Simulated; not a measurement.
Li₃P, BiF3 type, relaxed with r2SCAN in a plane-wave code: it is cubic, Fm-3m (No. 225); a = 5.931 Å in the conventional setting, 13.04 Å³ an atom. Li has 4 Li at 2.57 Å and 4 P at 2.57 Å; Li has 8 Li at 2.57 Å and 6 P at 2.97 Å; P has 14 Li at 2.57–2.97 Å. The primitive cell holds 4 atoms in 52.16 Å³. All values are calculated for a non-magnetic cell, which may be hypothetical.

Computed values: r2SCAN gives 1.93 eV and r2SCAN0 (25 %) 3.07 eV. HSE06 (6×6×6) gives a least gap of 2.15 eV and a least direct gap of 4.16 eV. r2SCAN's ε∞ is 6.77.

Question: What is the density?

Answer: The cell holds 3 Li, 1 P: M = 3×6.940 + 1×30.974 = 51.79 u in V = 52.16 Å³. ρ = 1.66054 × M/V = 1.66054 × 51.79/52.16 = 1.649 g/cm³, for the static r2SCAN lattice.

Question: Interpolate to r2SCANh, with 10 % exact exchange.

Answer: 1.93 + (3.07 − 1.93) × 0.10/0.25 = 2.39 eV; the run gives 2.38 eV (-0.01 eV against the interpolation).

Question: At what wavelength does absorption set in by HSE06, excitons left aside?

Answer: λ = 1239.84 eV nm/E: 577 nm for the least gap, where it needs phonons and is weak, and 298 nm for direct transitions.

Question: What refractive index and reflectivity at normal incidence follow, below the gap and above the phonons?

Answer: n = √6.77 = 2.602; R = ((n − 1)/(n + 1))² = (1.602/3.602)² = 19.8 % a face.

The meshes of the hybrids are coarse, so their gaps aren't converged to the digits shown.

Run times: 9 timed runs behind this (inputs of 4 atoms) took 1.1 to 84 s of wall time each (median 4.5 s), on 2 threads of Arm Neoverse V1. Of these: r2SCAN single point, 2.3 s; r2SCAN relaxation, 3.1 s; HSE06 single point, 64 s; r2SCAN0 single point, 80 s; r2SCANh single point, 84 s. Each time covers all that its run computed. The hosts were shared, so the times are rough. The program was a development build.
